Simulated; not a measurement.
# Structures of B$_{2}$As: which is lowest?

Plane-wave DFT with scalar-relativistic PAW potentials, cutoff 420 eV, Γ-centred meshes chosen by cell and gap, Gaussian smearing with energies taken to zero width. Every cell was relaxed (cell and atoms) in a run of its own, within the symmetry of its start. Functional: PBE.

Relaxed structures (starts from databases or built by putting these elements on another compound's sites):
A. R3m, 3 atoms in the computed cell, a = 2.960 Å, c = 16.173 Å; sites (symmetry × multiplicity) B 3m × 3 + 3m × 3, As 3m × 3; start: built
B. P4/nmm, 6 atoms in the computed cell, a = 2.556 Å, c = 12.418 Å; sites (symmetry × multiplicity) B -4m2 × 2 + 4mm × 2, As 4mm × 2; start: built
C. I4/mmm, 6 atoms in the computed cell, a = 2.753 Å, c = 17.763 Å; sites (symmetry × multiplicity) B 4mm × 4 + mmm. × 4, As 4mm × 4; start: built
D. P-62m, 9 atoms in the computed cell, a = 7.032 Å, c = 3.048 Å; sites (symmetry × multiplicity) B m2m × 3 + m2m × 3, As -6.. × 2 + -62m × 1; start: built

**Question.** Rank them by energy. Could pressure change the order?

**Answer.**
| structure | group | E − E(lowest) (meV/atom) | V (Å³/atom) | gap on mesh (eV) |
| --- | --- | --- | --- | --- |
| D | P-62m | 0.0 | 14.50 | 0.00 |
| A | R3m | 83 | 13.63 | 0.00 |
| C | I4/mmm | 279 | 11.21 | 0.00 |
| B | P4/nmm | 395 | 13.52 | 0.00 |

D is lowest, 83 meV/atom under A. C is denser by 3.28 Å³/atom, so pressure favours it: ΔE/ΔV, with ΔE in eV and 1 eV/Å³ = 160.2 GPa, gives about 14 GPa for equal enthalpy if both cells were rigid, a rough figure since the two compress differently. Other structures may lie lower than all of these, and vibrations aren't counted.

Time and hardware: 4 timed runs behind this (PBE cell relaxation; inputs of 3 to 9 atoms) took 84 s to 8.3 min of wall time each, on one thread of Arm Neoverse V2 or Intel Xeon 6975P-C (Granite Rapids). Launch command: `dft run input.yaml --threads 1 --pin off --max-ram 2560MiB --backend cpu --events-out ev --progress --plain --runs-dir out`. The hosts were shared, and the program was a development build.
